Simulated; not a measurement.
## Relaxing Te3Br

Method: DFT PBE, scalar-relativistic, plane waves, PAW. Cutoff 420 eV, Γ-centred k mesh, Gaussian smearing, no spin polarisation in the final step.

The start puts Te3Br on the anti-BiF3 (D0_3) structure type (Fm-3m, No. 225), with Br in place of Bi, Te in place of F, at a guessed volume.

```
CELL_PARAMETERS angstrom
0.00000 4.18522 4.18522
4.18522 0.00000 4.18522
4.18522 4.18522 0.00000
ATOMIC_POSITIONS crystal
Te 0.50000 0.50000 0.50000
Te 0.25000 0.25000 0.25000
Te 0.75000 0.75000 0.75000
Br 0.00000 0.00000 0.00000
```

Cell and atoms relax at zero pressure; the relaxation can't lower the symmetry of the start. After a coarse first stage the cell is made exact in the group found at 0.06 Å.

The zero of energy is the elements' standard structures at the same level; no fitted shifts are applied.

Problem. Which crystal results?

Solution. It keeps Fm-3m (No. 225). The result has the BiF3 (D0_3) structure. Conventional cell: a = 7.646 Å. Te on Wyckoff site b (1 atom of the primitive cell) has 8 Te at 3.31 Å and 6 Br at 3.82 Å; around Te on Wyckoff site c (2 atoms of the primitive cell) lie 4 Br at 3.31 Å, 4 Te at 3.31 Å and 6 Te at 3.82 Å; Br is coordinated by 8 Te at 3.31 Å and 6 Te at 3.82 Å.

Space group Fm-3m (No. 225). a = 7.646 Å, b = 7.646 Å, c = 7.646 Å, α = 90.00°, β = 90.00°, γ = 90.00°
| atom | site | symmetry | x | y | z |
| --- | --- | --- | --- | --- | --- |
| Te | 4b | m-3m | 0.5000 | 0.0000 | 0.0000 |
| Te | 8c | -43m | 0.2500 | 0.7500 | 0.7500 |
| Br | 4a | m-3m | 0.0000 | 0.0000 | 0.0000 |

Problem. What are its volume, energy, density and gap?

Solution. The volume per atom is 27.93 Å³, the density is 6.88 g/cm³ and the energy over the elements is 0.28 eV/atom. The gap on the 10×10×10 mesh is 0 eV (a metal).

The final run used a 10×10×10 mesh on its 4-atom cell and 0.10 eV smearing. For metals, differences of a few meV/atom aren't resolved. Spin–orbit coupling is left out. A structure relaxed within its symmetry needn't be a true minimum.

Cost: 3 runs of about 1.6 core-minutes in all, on Arm Neoverse N1 (shared hosts).